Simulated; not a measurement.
## Equation of state of gold, bcc

All numbers below come from DFT, PBEsol, plane waves (420 eV) with PAW, scalar-relativistic. The PAW files were generated under PBE, with cores re-solved for the functional.

The cell is scaled uniformly from the relaxed one, with fractional coordinates and shape fixed. Energies are extrapolated to zero smearing, pressures are those at the given smearing. Magnetic state: spin not included.

```csv
V (Å³/atom),E − E₀ (meV/atom),P (GPa)
14.990,183.2,32.47
15.671,75.3,18.87
16.353,18.2,8.43
17.034,0.0,0.45
17.715,11.6,-5.64
18.397,45.8,-10.24
19.078,97.0,-13.69
```

**Question.** Fit a third-order Birch-Murnaghan equation.

**Answer.** V₀ = 17.08 Å³/atom, B₀ = 171 GPa, B₀′ = 5.8.

Time and hardware: 7 timed runs behind this (PBEsol equation of state) took 0.79 to 1.1 s of wall time each (median 0.82 s), on 2 threads of Arm Neoverse V2. The hosts were shared, so the times are rough. The program was a development build.
